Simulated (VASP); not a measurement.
# WS₂: band structure

WS₂, sheet, 3 atoms in the cell. PBEsol, spin-orbit coupling; PAW potentials S, W_sv (PBE set).

What the run is for: bands; k points a path segment: 32; Route: KPOINTS_OPT.

## Input

INCAR:
```
GGA      = PS             # functional
LSORBIT  = True           # spin-orbit coupling
MAGMOM   = 0 0 0 0 0 0 0 0 0 # initial moments
LORBIT   = 11             # projections on sites
LDIPOL   = True         
IDIPOL   = 3            
DIPOL    = 0.5 0.5 0.500
ISMEAR   = 0              # smearing method
SIGMA    = 0.03           # smearing width, eV
LWAVE    = False          # write WAVECAR
LCHARG   = False          # write CHGCAR
NBANDS   = 72             # bands
PREC     = Accurate       # precision mode
LASPH    = True           # aspherical terms in the spheres
LREAL    = False          # projectors in reciprocal space
ALGO     = Normal         # electronic algorithm
EDIFF    = 1E-7           # SCF threshold, eV
NELM     = 200            # most SCF steps
GGA_COMPAT= False        
ENCUT    = 520            # plane-wave cutoff, eV
EFERMI   = MIDGAP       
LMAXMIX  = 4              # l up to which the mixer works
NELMDL   = -8           
KPAR     = 2             
```

KPOINTS:
```
Automatic mesh
0
Gamma
  10 10 1
  0 0 0
```

KPOINTS_OPT:
```
path GMKGALHA,LM,KH
32
line-mode
reciprocal
 0.0000000000  0.0000000000  0.0000000000  G
 0.5000000000  0.0000000000  0.0000000000  M

 0.5000000000  0.0000000000  0.0000000000  M
 0.3333333333  0.3333333333  0.0000000000  K

 0.3333333333  0.3333333333  0.0000000000  K
 0.0000000000  0.0000000000  0.0000000000  G

 0.0000000000  0.0000000000  0.0000000000  G
 0.0000000000  0.0000000000  0.5000000000  A

 0.0000000000  0.0000000000  0.5000000000  A
 0.5000000000  0.0000000000  0.5000000000  L

 0.5000000000  0.0000000000  0.5000000000  L
 0.3333333333  0.3333333333  0.5000000000  H

 0.3333333333  0.3333333333  0.5000000000  H
 0.0000000000  0.0000000000  0.5000000000  A

 0.5000000000  0.0000000000  0.5000000000  L
 0.5000000000  0.0000000000  0.0000000000  M

 0.3333333333  0.3333333333  0.0000000000  K
 0.3333333333  0.3333333333  0.5000000000  H
```

POSCAR:
```
WS2
1.0
    3.1580000000      0.0000000000      0.0000000000
   -1.5790000000     -2.7349082252      0.0000000000
    0.0000000000      0.0000000000    -19.1303570000
S W
2 1
Direct
    0.0000000000      0.0000000000      0.4181835185
    1.0000000000      1.0000000000      0.5818164815
    0.6666666667      0.3333333333      0.5009826354
```

Commands:
```
cat potpaw_PBE.64/S/POTCAR potpaw_PBE.64/W_sv/POTCAR > POTCAR
mpirun -np 2 vasp_ncl > vasp.out
```

## Result

- Smallest gap over path and mesh (eV): 1.626
- Fermi level (eV): -0.705

Limits: PBEsol gaps are mostly well below measured ones; the sheet's bonds weren't relaxed; path segments along the third axis mean nothing for it.

VASP 6.6.1 took 1566 s on 2 cores (Intel Xeon 6975P-C (Granite Rapids)), a shared host.
